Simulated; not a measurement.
## Property card for MgZrH4

These are results of DFT PBE, scalar-relativistic, plane waves, PAW, not measurements.

Cutoff 420 eV; k points 10×10×6 on the computed 6-atom cell (Γ-centred); Gaussian smearing, width 0.10 eV; no spin polarisation.

The structure is relaxed at this level of theory with its symmetry kept, and needn't be the ground state of this composition.

```
CELL_PARAMETERS angstrom
3.30579 0.00000 0.00000
0.00000 3.30579 0.00000
0.00000 0.00000 4.90769
ATOMIC_POSITIONS crystal
Mg 0.00000 0.00000 0.00000
Zr 0.50000 0.50000 0.50000
H 0.50000 0.00000 0.24775
H 0.50000 0.00000 0.75225
H 0.00000 0.50000 0.24775
H 0.00000 0.50000 0.75225
```

(1) Formation energy from the elements' standard states (uncorrected)?

(2) Kohn–Sham band gap?

(3) Density of states at the Fermi level?

(4) Orbital (Löwdin) character within 0.5 eV of the Fermi level?

(5) Bulk modulus?

(6) Its pressure derivative?

(7) Bader charge by site (e)?

Results:

(1) -0.346 eV/atom.

(2) none (metal).

(3) 1.3 states/eV per cell.

(4) Zr 4d 85 %, unprojected 7 %.

(5) 90 GPa.

(6) 3.8.

(7) Mg (1 in the cell) 1.67, Zr (1 in the cell) 1.53, H (4 in the cell) -0.80.

The cell was found from a structure generator's guess, not taken from experiment. Löwdin shares on free-atom orbitals overweight diffuse shells.

Wall-clock times with 6 atoms in the input, where recorded: PBE cell relaxation (2 runs), 16 to 17 s each; PBE single point, 29 s. They ran on one thread of Intel Xeon 6975P-C (Granite Rapids). The times give a sense of scale, and aren't a controlled comparison. The hosts were shared, so the times are rough. The program was a development build.
